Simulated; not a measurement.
## What DFT gives for GeH

```xyz
4
Lattice="3.9479 0.0000 0.0000 -1.9739 3.4189 0.0000 0.0000 0.0000 5.5662" Properties=species:S:1:pos:R:3 pbc="T T T"
Ge   -0.0002    2.2794    0.4175
Ge    1.9741    1.1395    5.1487
H    -0.0002    2.2794    1.8812
H     1.9741    1.1395    3.6850
```

Level: r2SCAN, no spin polarisation; 500 eV; 8×8×5 Γ-centred mesh; cold occupations (width 0.0816 eV); the program, fixed geometry.

**Question.** What is the formation energy?

**Answer.** 0.13 eV an atom against the elements' usual phases (free molecules for gases, crystals otherwise, with no correction for O₂ or N₂), so at this geometry it isn't bound against them. Relaxing would lower it.

**Question.** What does the stress say?

**Answer.** The pressure is 2.9 GPa (compression positive), so with the atoms held at these fractions the cell would first expand; the forces are large, so a full relaxation may end otherwise. The principal stresses 1.0, 1.0, 6.8 GPa differ, so its shape would change too.

**Question.** How is the charge shared?

**Answer.** Bader charges in e: Ge +0.32, H -0.32. In the mean Ge gives up most and H takes most.

**Question.** Metal or insulator? Give the gap.

**Answer.** The gap is 1.67 eV, direct at the points sampled. A semilocal functional usually gives too small a gap.

**Question.** Describe some of the short contacts.

**Answer.** Ge–H at 1.46 Å: least valence density 1.04 e/Å³ and ELF 0.74 there, a shared, covalent-like contact. These are pseudo-fields; inside the PAW spheres they differ from the all-electron ones.

**Question.** Where is the largest force?

**Answer.** The largest is on Ge1 (and as large on other atoms): 1.78 eV/Å, components (0.00, 0.00, -1.78). It makes 180° with the line to a nearest neighbour, H3 at 1.46 Å, pointing away from it.

**Question.** Which orbitals make up the band edges?

**Answer.** Within 0.7 eV of the edges, the states project mainly on Ge p (99 %) below the gap and on Ge p (55 %) and Ge s (37 %) above it.

Origin: a known structure type with other elements, at an estimated volume, so it need not be a known compound. Caveats: atoms or cell far from equilibrium.

The run behind this (4 atoms in its input) needed 71 s of wall time on one thread (processor not recorded). The program was a development build.
